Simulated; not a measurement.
Method: DFT PBE, scalar-relativistic, plane waves, PAW. The screen uses 420 eV, coarse Γ-centred meshes (up to 0.6 Å⁻¹ on the start cell), Gaussian smearing of 0.2 eV, tolerances of 0.08 eV/Å and 0.8 GPa and 16 steps at most, with the symmetry of each start kept. No spin polarisation. Energies are free energies per atom, good to about 0.1 eV/atom between metallic cells, end volumes are rough, and groups of ends are read at 0.1 Å.

Two trial cells of Zr3S2, not yet relaxed:

A.

```
Zr S
1.0
     3.03838    1.75421    3.44846
    -3.03838    1.75421    3.44846
     0.00000   -3.50842    3.44846
Zr S
3 2
Direct
  0.00000 0.00000 0.50000
  0.50000 0.00000 0.00000
  0.00000 0.50000 0.00000
  0.35115 0.35115 0.35115
  0.64885 0.64885 0.64885
```

B.

```
Zr S
1.0
     3.10845    1.79466    2.57300
    -3.10845    1.79466    2.57300
     0.00000   -3.58933    2.57300
Zr S
3 2
Direct
  0.50000 0.24700 0.75300
  0.75300 0.50000 0.24700
  0.24700 0.75300 0.50000
  0.25500 0.25500 0.25500
  0.74500 0.74500 0.74500
```

Task: Compare their energies before and after the relaxation.

Result: As given, A is lower by 0.53 eV/atom. Relaxed, B is lower by 0.60 eV/atom, so the order turns round. A goes from R-3m at 22.1 Å³/atom to R-3m at 20.2 Å³/atom and gains 0.05 eV/atom. B goes from R32 at 17.2 Å³/atom to R32 at 20.1 Å³/atom and gains 1.18 eV/atom. The closest pair in A goes from Zr–S at 2.59 Å to Zr–S at 2.60 Å. The closest pair in B goes from Zr–S at 2.46 Å to Zr–S at 2.60 Å. At the end: counting S atoms around Zr (those within 1.25 times the shortest such distance or 1.15 times the sum of covalent radii), A has Zr 2 and B has Zr 4. The lowest end among all the guesses of this search lies 0.16 eV/atom under the better of the two.

Time and hardware: of two of the runs behind this (PBE cell relaxation; inputs of 5 atoms), the shorter took 6.9 s of wall time and the longer 20 s, on one thread of Intel Xeon 6975P-C (Granite Rapids). Launch command: `dft run input.yaml --threads 1 --pin off --max-ram 2560MiB --backend cpu --events-out ev --progress --plain --runs-dir out`. The hosts were shared, so the times are rough. The program was a development build.
